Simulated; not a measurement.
Zn2Cd3O5: rattling a relaxed structure

The cell was found from a structure generator's guess, not taken from experiment.

Method: DFT PBE, scalar-relativistic, plane waves, PAW. Settings: cutoff 420 eV, Γ-centred mesh 16×16×16 on the computed 10-atom cell, Gaussian smearing of 0.10 eV; no spin polarisation.

The cell below (10 atoms, space group I-4m2 (No. 119)) is relaxed within its symmetry.

```
Zn Cd O
1.0
    -1.72684    1.72684   12.48676
     1.72684   -1.72684   12.48676
     1.72684    1.72684  -12.48676
Zn Cd O
2 3 5
Direct
  0.59738 0.59738 0.00000
  0.40262 0.40262 0.00000
  0.00000 0.00000 0.00000
  0.19472 0.19472 0.00000
  0.80528 0.80528 0.00000
  0.63923 0.13923 0.50000
  0.25000 0.75000 0.50000
  0.86077 0.36077 0.50000
  0.44452 0.94452 0.50000
  0.05548 0.55548 0.50000
```

For the test it was strained at random (σ = 1.5 % a component), the atoms were moved at random (σ = 0.05 Å), and all was relaxed again on a coarse 6×6×6 mesh (in the run’s order of axes) with 0.20 eV smearing, with no symmetry imposed.

Task: Does it come back?

Result: It returns, within 1 meV/atom of the unmoved cell on that mesh and with the same symmetry when read at 0.1 Å. So it is stable against the distortions that fit this cell and that this random move excites. Modes that don't fit the cell aren't tested.

Wall times with 10 atoms in the input, where recorded: PBE single point, 3.2 s; PBE cell relaxation (2 runs), 97 s to 3.4 min each. They ran on 4 threads of Intel Xeon 6975P-C (Granite Rapids). This isn't a like-for-like benchmark. The hosts were shared, so the times are rough. The program was a development build.
